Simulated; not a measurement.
An input:

```yaml
crystal:
  lattice:
    - [2.5288341104, 0.0, 0.0]
    - [-1.2644170552, 2.1900345816, 0.0]
    - [0.0, 0.0, 4.1386662348]
  atoms:
    - { symbol: Cu, position: [0.3333333333, 0.6666666667, 0.25] }
    - { symbol: Cu, position: [0.6666666667, 0.3333333333, 0.75] }
hamiltonian:
  xc: r2scan
  pseudopotentials:
    kind: paw_fr
    paw:
      Cu: "pseudopotentials/Cu.paw"
basis:
  ecutwfc: 500
  fft_grid_basis: typed
kpoints:
  mp_grid: { grid: [14, 14, 8], shift: [0, 0, 0] }
magnetization:
  noncollinear: true
  spin_orbit: true
scf:
  occupations: { method: fermi_dirac, width: 0.1 }
output:
  write_density: true
  write_potential: true
  elf: true
  volumetric_format: npy
```

Terminal output

```
Engine: dft, x86_64-unknown-linux-gnu
Pseudopotentials: kind: paw_fr
Pseudopotential: Cu, paw_fr, valence charge 19, recommended cutoff 500 eV (meta_gga) 
Functional definition: r2SCAN
  parameter k0 = 0.174
  parameter k1 = 0.065
  parameter a1 = 4.9479
  exchange = r2scan_x(k0 = k0, k1 = k1, a1 = a1)
  correlation = r2scan_c
non-collinear run that drives no moment, with spin-orbit: no starting moment large enough to seed its density (crystal.atoms[].spin), no starting occupations that ask for one, no magnetisation constraint and no magnetic field, so the semilocal B_xc is pinned to zero
Crystal: 2 atoms, lattice volume = 22.921 Å³
Basis set: ecut = 500 eV, 573 PW (Γ), exchange–correlation on 80×80×128 points (64 copies of the dense FFT grid, shifted against one another)
Bands: 46, of which v1, the nominal top of the filled ones, is band 38 counted from 1 (37 counted from 0)
Symmetry: 24 space group operations + 24 with time reversal
Magnetic group: BNS 194.264 (UNI 1494), of the structure as read, at distance tolerance 2.8e-5 Å
k-points: 120 of 1568
Projection manifold: j_resolved (fully-relativistic pseudo-atomic orbitals)
Non-local potential: Cu, projectors of the file, l = 0: 3, l = 1: 4, l = 2: 6, l = 3: 2
PAW form: soft (Blöchl's): semilocal exchange-correlation on the pseudo side does not see the compensation charge
PAW frozen core: Cu, regenerated for the run's functional (the file was generated under x = pbe(κ = 0.804, μ = 0.2195149727645171), c = pbe(β = 0.06672455060314922))
PAW one-centre angular grid: Cu, 590 points (default); XC on 160 Gauss nodes
Initial density: superposition of atomic densities (chi_scale 0.1, normalization cell)
Initial wavefunctions: pseudopotential atomic-orbital guess
Functional: x = r2scan, c = r2scan; τ floored in thin density (d = 2e-4 eV/Å³)
SCF iter   1: F=—  HF=-13260.126514 eV  |F-HF|=—  |Δ(HF+E_count)|=         —  Δρ=2.05e-1  dr2=6.00e0  dr2_τ=2.64e-3  dr2_m=0.00e0 (ungated)  ethr=3.10e-3  |M|=0.00e0 ∫|m|=0.00e0 μB  |m|>n=0.0e0 m-floor=0.0e0 τ_xc=0.0e0  β_m=0.30  ⟨swp⟩=7.1  Hψ=12813  notcnv=0  defer=74
SCF iter   2: F=—  HF=-13259.122932 eV  |F-HF|=—  |Δ(HF+E_count)|=    1.00e0  Δρ=5.13e-2  dr2=5.18e-1  dr2_τ=1.67e-2  dr2_m=0.00e0 (ungated)  ethr=3.10e-3  |M|=0.00e0 ∫|m|=0.00e0 μB  |m|>n=0.0e0 m-floor=0.0e0 τ_xc=0.0e0  β_m=0.34  ⟨swp⟩=2.6  Hψ=5221  notcnv=0  defer=268
SCF iter   3: F=—  HF=-13259.129410 eV  |F-HF|=—  |Δ(HF+E_count)|=   6.48e-3  Δρ=3.76e-2  dr2=2.74e-1  dr2_τ=4.68e-4  dr2_m=0.00e0 (ungated)  ethr=1.36e-3  |M|=0.00e0 ∫|m|=0.00e0 μB  |m|>n=0.0e0 m-floor=0.0e0 τ_xc=0.0e0  β_m=0.54  ⟨swp⟩=2.0  Hψ=3313  notcnv=0  defer=272
SCF iter   4: F=—  HF=-13259.076136 eV  |F-HF|=—  |Δ(HF+E_count)|=   5.33e-2  Δρ=2.11e-2  dr2=4.69e-2  dr2_τ=4.64e-5  dr2_m=0.00e0 (ungated)  ethr=7.22e-4  |M|=0.00e0 ∫|m|=0.00e0 μB  |m|>n=0.0e0 m-floor=0.0e0 τ_xc=0.0e0  β_m=0.75  ⟨swp⟩=2.0  Hψ=4207  notcnv=0  defer=272
SCF iter   5: F=—  HF=-13259.083639 eV  |F-HF|=—  |Δ(HF+E_count)|=   7.50e-3  Δρ=2.91e-3  dr2=1.57e-3  dr2_τ=1.01e-6  dr2_m=0.00e0 (ungated)  ethr=1.23e-4  |M|=0.00e0 ∫|m|=0.00e0 μB  |m|>n=0.0e0 m-floor=0.0e0 τ_xc=0.0e0  β_m=0.88  ⟨swp⟩=2.0  Hψ=4668  notcnv=0  defer=276
SCF iter   6: F=—  HF=-13259.083765 eV  |F-HF|=—  |Δ(HF+E_count)|=   1.26e-4  Δρ=1.05e-3  dr2=1.85e-4  dr2_τ=4.44e-7  dr2_m=0.00e0 (ungated)  ethr=4.13e-6  |M|=0.00e0 ∫|m|=0.00e0 μB  |m|>n=0.0e0 m-floor=0.0e0 τ_xc=0.0e0  β_m=0.89  ⟨swp⟩=2.1  Hψ=3819  notcnv=0  defer=276
SCF iter   7: F=—  HF=-13259.083750 eV  |F-HF|=—  |Δ(HF+E_count)|=   1.48e-5  Δρ=1.80e-4  dr2=5.18e-6  dr2_τ=1.27e-8  dr2_m=0.00e0 (ungated)  ethr=4.88e-7  |M|=0.00e0 ∫|m|=0.00e0 μB  |m|>n=0.0e0 m-floor=0.0e0 τ_xc=0.0e0  β_m=0.94  ⟨swp⟩=2.1  Hψ=3602  notcnv=0  defer=276
SCF iter   8: F=—  HF=-13259.083746 eV  |F-HF|=—  |Δ(HF+E_count)|=   4.32e-6  Δρ=1.41e-5  dr2=3.13e-8  dr2_τ=9.65e-11  dr2_m=0.00e0 (ungated)  ethr=2.63e-10  |M|=0.00e0 ∫|m|=0.00e0 μB  |m|>n=0.0e0 m-floor=0.0e0 τ_xc=0.0e0  β_m=0.97  ⟨swp⟩=7.3  Hψ=10837  notcnv=0
SCF iter   9: F=-13259.083746 eV  HF=-13259.083746 eV  |F-HF|=3.09e-11  |Δ(HF+E_count)|=   4.44e-9  Δρ=6.40e-7  dr2=5.60e-11  dr2_τ=1.06e-13  dr2_m=0.00e0 (ungated)  ethr=8.25e-11  |M|=0.00e0 ∫|m|=0.00e0 μB  |m|>n=0.0e0 m-floor=0.0e0 τ_xc=0.0e0  ⟨swp⟩=1.0  Hψ=6799  notcnv=0
SCF 1 converged in 9 iterations: F = -13259.083746 eV  dr2 = 5.60e-11
SCF converged after 9 iterations
Magnetization: |M| = 0.0000 μB,  M = (+0.0000, +0.0000, +0.0000) μB
Absolute magnetization: 0.0000 μB (∫|m|)
  site 0: m = (+0.0000, +0.0000, +0.0000) μB, |m| = 0.0000 μB  (R = 1.04 Å)
  site 1: m = (+0.0000, +0.0000, +0.0000) μB, |m| = 0.0000 μB  (R = 1.04 Å)
Free energy (F): -13259.083746 eV
Harris-Foulkes:  -13259.083746 eV  (|F-HF|=3.09e-11)
Internal energy: -13259.057770 eV  (E = F + TS)
E sigma→0 (E₀):  -13259.070758 eV
Entropy (-TS):   -0.025976 eV (-12.988 meV/atom)
Fermi energy:    17.145090 eV
--- Per-component energies (eV) ---
  E_band       = -751.026240
  E_kinetic    = 600.076711
  E_local      = -8010.232568  (includes V_loc(G=0)·N_el)
  E_nonlocal   = 789.470767
  E_hartree    = 3541.335663
  E_xc         = -167.872933
  E_vxc        = -249.761026  (∫ρ·V_xc dr)
  E_paw        = -3352.151830  (= ΣΔE_a)
  E_vpaw       = -981.237585  (= ΣTr[D̂ρ^β])
  E_aug_tail   = 0.000300  (compensation charges beyond the density's cutoff)
  E_vtau       = 17.984938  (kinetic-family band-sum trace: ∫τ·v_τ [+ j·A + Jᵃ·Aᵃ] dr)
  E_ewald      = -6659.081116
  E_core_change = -0.602765  (= ΣΔE_core)
  E_smearing   = -0.025976  (= −TS)
  E_closure    = 0.000000  (closes the sum)
  Σ components = -13259.083746   (vs F -13259.083746, Δ=0.00e0)
--- Band table (eV; the first three rows and the last of 120) ---
  k-point 0: bands = ["-99.2873", "-99.2873", "-99.2714", "-99.2714", "-56.8506", "-56.8506", "-56.8015", "-56.8015", "-54.3007", "-54.3007", "-54.2298", "-54.2298", "-54.2108", "-54.2108", "-54.2092", "-54.2092", "7.2451", "7.2451", "11.7820", "11.7820", "13.9378", "13.9378", "13.9588", "13.9588", "14.1398", "14.1398", "14.1680", "14.1680", "14.3929", "14.3929", "14.5605", "14.5605", "14.6697", "14.6697", "15.3155", "15.3155", "15.4476", "15.4476", "16.0158", "16.0158", "21.3024", "21.3024", "39.6361", "39.6361", "40.2078", "40.2078"]
  k-point 1: bands = ["-99.2867", "-99.2867", "-99.2720", "-99.2720", "-56.8487", "-56.8487", "-56.8034", "-56.8034", "-54.2973", "-54.2973", "-54.2291", "-54.2291", "-54.2127", "-54.2127", "-54.2115", "-54.2115", "7.3962", "7.3962", "11.6893", "11.6893", "13.9184", "13.9184", "13.9275", "13.9275", "14.1178", "14.1178", "14.1364", "14.1364", "14.3591", "14.3591", "14.6328", "14.6328", "14.7245", "14.7245", "15.2808", "15.2808", "15.4180", "15.4180", "15.4360", "15.4360", "22.3125", "22.3125", "39.6417", "39.6417", "40.3565", "40.3565"]
  k-point 2: bands = ["-99.2849", "-99.2849", "-99.2737", "-99.2737", "-56.8433", "-56.8433", "-56.8086", "-56.8086", "-54.2875", "-54.2875", "-54.2270", "-54.2270", "-54.2228", "-54.2228", "-54.2136", "-54.2136", "7.8428", "7.8428", "11.3080", "11.3080", "13.8501", "13.8501", "13.8875", "13.8875", "14.0572", "14.0572", "14.0876", "14.0876", "14.2675", "14.2675", "14.3937", "14.3937", "14.7906", "14.7906", "14.8612", "14.8612", "15.2981", "15.2981", "15.3951", "15.3951", "24.5437", "24.5437", "37.0111", "37.0111", "39.7665", "39.7665"]
  k-point 119: bands = ["-99.2673", "-99.2673", "-99.2673", "-99.2673", "-56.8624", "-56.8624", "-56.8619", "-56.8619", "-54.3111", "-54.3111", "-54.2906", "-54.2906", "-54.2678", "-54.2678", "-54.2480", "-54.2480", "12.8762", "12.8762", "12.8766", "12.8766", "13.2426", "13.2426", "13.2674", "13.2674", "13.6284", "13.6284", "13.7640", "13.7640", "14.5186", "14.5186", "14.6814", "14.6814", "15.4160", "15.4160", "15.4496", "15.4496", "21.0177", "21.0177", "21.0247", "21.0247", "23.1364", "23.1364", "23.1555", "23.1555", "25.2084", "25.2084"]
```

Command:

```sh
dft run input.yaml --threads 1 --pin off --max-ram 3584MiB --backend cpu --events-out ev --progress --plain --runs-dir out
```

On 1 thread of Intel(R) Xeon(R) Platinum 8259CL CPU @ 2.50GHz (Skylake/Cascade Lake) (shared host) this took about 60 s of wall time and 60 s of CPU time.
